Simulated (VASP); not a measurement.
Si3H3C: phonons with LDA

The system is Si3H3C, a slab with vacuum.

```
CELL_PARAMETERS angstrom
3.84030 0.00000 0.00000
-1.92015 3.32579 0.00000
0.00000 0.00000 23.63508
ATOMIC_POSITIONS crystal
Si 0.00000 0.00000 0.35222
Si 0.66667 0.33333 0.38486
Si 0.66667 0.33333 0.48374
Si 0.33333 0.66667 0.51626
Si 0.33333 0.66667 0.61514
Si 0.00000 0.00000 0.64778
C 0.00000 0.00000 0.72769
C 0.00000 0.00000 0.27231
H 0.30938 0.15469 0.74447
H 0.84531 0.15469 0.74447
H 0.84531 0.69062 0.74447
H 0.15469 0.30938 0.25553
H 0.69062 0.84531 0.25553
H 0.15469 0.84531 0.25553
```

The cell was built by a generator and needn't be a form met in nature.

```json
{
 "Program": "VASP 6.6.1",
 "Task": "phonons",
 "Functional": "LDA",
 "Potentials or basis": "VASP PAW LDA potentials, release 64 (Si, C, H)",
 "Cutoff": "600 eV",
 "k mesh": "6 × 6 × 1",
 "Occupations": "fermi-dirac, width 0.05 eV",
 "Spin": "no spin polarisation",
 "Further INCAR settings": "ALGO = Fast; EDIFF = 1e-08; IBRION = 8; NSW = 1"
}
```

The highest phonon frequency at Γ, LO-TO splitting left out is 3036 cm⁻¹ and the most unstable mode is 177i cm⁻¹.

Phonon frequencies in cm⁻¹ (negative: imaginary):
| q point | frequencies |
| --- | --- |
| (0.000, 0.000, 0.000) | -177 -177 0 0 0 66 66 97 97 111 111 111 111 140 272 362 465 487 487 489 489 501 501 504 686 687 719 719 723 723 1215 1217 1363 1363 1364 1364 2947 2950 3035 3035 3036 3036 |

Wall time 15 min on 4 MPI ranks on Intel(R) Xeon(R) Platinum 8375C CPU @ 2.90GHz (Ice Lake), with other jobs on the host, peak memory 0.94 GiB a rank.

Caveat: some modes are imaginary.
